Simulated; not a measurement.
An input:

```yaml
crystal:
  lattice:
    - [-2.0233457287, 2.4568004577, 1.8032407763]
    - [2.4568004577, -2.0233457287, 1.8032407763]
    - [4.1924950414, 4.1924950414, -1.0093676462]
  atoms:
    - { symbol: Yb, position: [0.0412682522, 0.9587317478, 1.0] }
    - { symbol: Yb, position: [0.7087317478, 0.2912682522, 0.5] }
hamiltonian:
  xc: revpbe
  pseudopotentials:
    kind: paw
    paw:
      Yb: "pseudopotentials/Yb.paw"
basis:
  ecutwfc: 420
  fft_grid_basis: typed
kpoints:
  mp_grid: { grid: [11, 11, 6], shift: [0, 0, 0] }
magnetization:
  spin_polarized: false
scf:
  occupations: { method: fermi_dirac, width: 0.1 }
  lower_state_search: "off"
output:
  stress: true
  write_density: true
  write_potential: true
  elf: true
  volumetric_format: npy
```

Output

```
band count auto-derived: 30 (N_el = 48.0; filled up to band 24; 29 by the electrons, moments and atoms)
Engine: dft, x86_64-unknown-linux-gnu
Pseudopotentials: kind: paw
Pseudopotential: Yb, paw, valence charge 24, recommended cutoff 420 eV (normal) 
Functional definition: revPBE
  parameter kappa = 1.245
  parameter beta = 0.06672455060314922
  exchange = pbe_x(kappa = kappa, mu = beta*pi^2/3)
  correlation = pbe_c(beta = beta)
Crystal: 2 atoms, lattice volume = 69.701 Å³
Basis set: ecut = 420 eV, 1353 PW (Γ)
Bands: 30, of which v1, the nominal top of the filled ones, is band 24 counted from 1 (23 counted from 0)
Symmetry: 4 space group operations
Space group: C2/c (ITA 15), of the structure as read, at distance tolerance 4.1e-5 Å
k-points: 204 of 726
Non-local potential: Yb, projectors of the file, l = 0: 3, l = 1: 2, l = 2: 2, l = 3: 3
PAW form: soft (Blöchl's): semilocal exchange-correlation on the pseudo side does not see the compensation charge
PAW frozen core: Yb, regenerated for the run's functional, and the local potential with it (the file was generated under x = pbe(κ = 0.804, μ = 0.2195149727645171), c = pbe(β = 0.06672455060314922))
PAW one-centre angular grid: Yb, 590 points (default); XC on 64 Gauss nodes
Initial density: superposition of atomic densities (neutral atoms: chi_scale 0, normalization atom), corrected by the library's trained network
Initial wavefunctions: pseudopotential atomic-orbital guess
Functional: x = revpbe(κ = 1.245, μ = 0.2195149727645171), c = pbe(β = 0.06672455060314922)
SCF iter   1: F=—  HF=-27607.433079 eV  |F-HF|=—  |Δ(HF+E_count)|=         —  Δρ=5.52e-3  dr2=1.67e-2  ethr=1.77e-3  ⟨swp⟩=5.4  Hψ=23380  notcnv=0
SCF iter   2: F=—  HF=-27607.419947 eV  |F-HF|=—  |Δ(HF+E_count)|=   1.31e-2  Δρ=2.11e-3  dr2=2.64e-3  ethr=3.49e-5  ⟨swp⟩=2.0  Hψ=12738  notcnv=0
SCF iter   3: F=—  HF=-27607.418309 eV  |F-HF|=—  |Δ(HF+E_count)|=   1.64e-3  Δρ=1.22e-3  dr2=1.02e-3  ethr=5.51e-6  ⟨swp⟩=1.1  Hψ=6315  notcnv=0
SCF iter   4: F=—  HF=-27607.418058 eV  |F-HF|=—  |Δ(HF+E_count)|=   2.51e-4  Δρ=2.45e-4  dr2=5.13e-5  ethr=2.12e-6  ⟨swp⟩=2.3  Hψ=11107  notcnv=0
SCF iter   5: F=—  HF=-27607.418070 eV  |F-HF|=—  |Δ(HF+E_count)|=   1.26e-5  Δρ=1.25e-4  dr2=2.00e-5  ethr=1.07e-7  ⟨swp⟩=2.3  Hψ=9661  notcnv=0
SCF iter   6: F=—  HF=-27607.418068 eV  |F-HF|=—  |Δ(HF+E_count)|=   2.65e-6  Δρ=6.09e-5  dr2=3.63e-6  ethr=4.17e-8  ⟨swp⟩=2.0  Hψ=9427  notcnv=0
SCF iter   7: F=—  HF=-27607.418067 eV  |F-HF|=—  |Δ(HF+E_count)|=   3.87e-7  Δρ=2.11e-5  dr2=2.50e-7  ethr=7.56e-9  ⟨swp⟩=2.1  Hψ=10879  notcnv=0
SCF iter   8: F=—  HF=-27607.418067 eV  |F-HF|=—  |Δ(HF+E_count)|=   2.49e-7  Δρ=5.08e-6  dr2=1.19e-8  ethr=2.08e-10  ⟨swp⟩=11.8  Hψ=57970  notcnv=0
SCF iter   9: F=-27607.418067 eV  HF=-27607.418067 eV  |F-HF|=1.23e-9  |Δ(HF+E_count)|=   8.53e-8  Δρ=1.25e-6  dr2=8.69e-10  ethr=2.47e-11  ⟨swp⟩=10.3  Hψ=51714  notcnv=0
SCF 1 converged in 9 iterations: F = -27607.418067 eV  dr2 = 8.69e-10
SCF converged after 9 iterations
Free energy (F): -27607.418067 eV
Harris-Foulkes:  -27607.418067 eV  (|F-HF|=1.23e-9)
Internal energy: -27607.236614 eV  (E = F + TS)
E sigma→0 (E₀):  -27607.327341 eV
Entropy (-TS):   -0.181453 eV (-90.726 meV/atom)
Fermi energy:    11.117539 eV
--- Per-component energies (eV) ---
  E_band       = 16.450986
  E_kinetic    = 709.812481
  E_local      = -12436.669721  (includes V_loc(G=0)·N_el)
  E_nonlocal   = 1095.398188
  E_hartree    = 5408.725788
  E_xc         = -327.423419
  E_vxc        = -406.892790  (∫ρ·V_xc dr)
  E_paw        = -14723.120939  (= ΣΔE_a)
  E_vpaw       = 237.352466  (= ΣTr[D̂ρ^β])
  E_aug_tail   = 0.000006  (compensation charges beyond the density's cutoff)
  E_ewald      = -7333.751971
  E_core_change = -0.207027  (= ΣΔE_core)
  E_smearing   = -0.181453  (= −TS)
  E_closure    = -0.000000  (closes the sum)
  Σ components = -27607.418067   (vs F -27607.418067, Δ=0.00e0)
--- Stress (GPa, compression-positive) ---
        1.558248      -0.025131       0.003989
       -0.025131       1.558248       0.003989
        0.003989       0.003989       1.547333
  P = ⅓ Tr σ = 1.5546 GPa (15.546 kbar)
--- Band table (eV; the first three rows and the last of 204) ---
  k-point 0: bands = ["-40.5922", "-40.5738", "-13.1328", "-12.8182", "-12.8173", "-12.7691", "-12.7691", "-12.7658", "5.8967", "9.2279", "10.5079", "10.5250", "10.5351", "10.5551", "10.5891", "10.5893", "10.6014", "10.6021", "10.6132", "10.6135", "10.6535", "10.6538", "10.6724", "10.6758", "11.4876", "13.9667", "14.0129", "14.0163", "14.6093", "14.6168"]
  k-point 1: bands = ["-40.5909", "-40.5750", "-13.1092", "-12.8149", "-12.8141", "-12.7915", "-12.7724", "-12.7724", "6.0611", "8.8831", "10.5016", "10.5083", "10.5347", "10.5739", "10.5790", "10.5792", "10.6023", "10.6026", "10.6179", "10.6185", "10.6614", "10.6616", "10.6726", "10.6756", "11.6743", "13.7716", "13.9563", "13.9585", "14.4823", "14.4897"]
  k-point 2: bands = ["-40.5876", "-40.5784", "-13.0441", "-12.8607", "-12.8060", "-12.8053", "-12.7814", "-12.7812", "6.5344", "8.1076", "10.4935", "10.4943", "10.5511", "10.5726", "10.5727", "10.5765", "10.5858", "10.5859", "10.6413", "10.6418", "10.6676", "10.6677", "10.6733", "10.6750", "12.1078", "13.2772", "13.9130", "13.9136", "14.2205", "14.2267"]
  k-point 203: bands = ["-40.5702", "-40.5702", "-13.1228", "-13.1228", "-12.8643", "-12.8643", "-12.8611", "-12.8611", "9.6261", "9.6261", "10.5333", "10.5333", "10.5696", "10.5696", "10.5743", "10.5743", "10.5804", "10.5804", "10.6145", "10.6145", "10.6493", "10.6493", "10.6557", "10.6557", "11.6313", "11.6313", "12.8037", "12.8037", "15.1083", "15.1083"]
```

The revPBE equation of state behind this (2 atoms in its input) took 12 s of wall time on 2 threads (processor not recorded). The program was a development build.
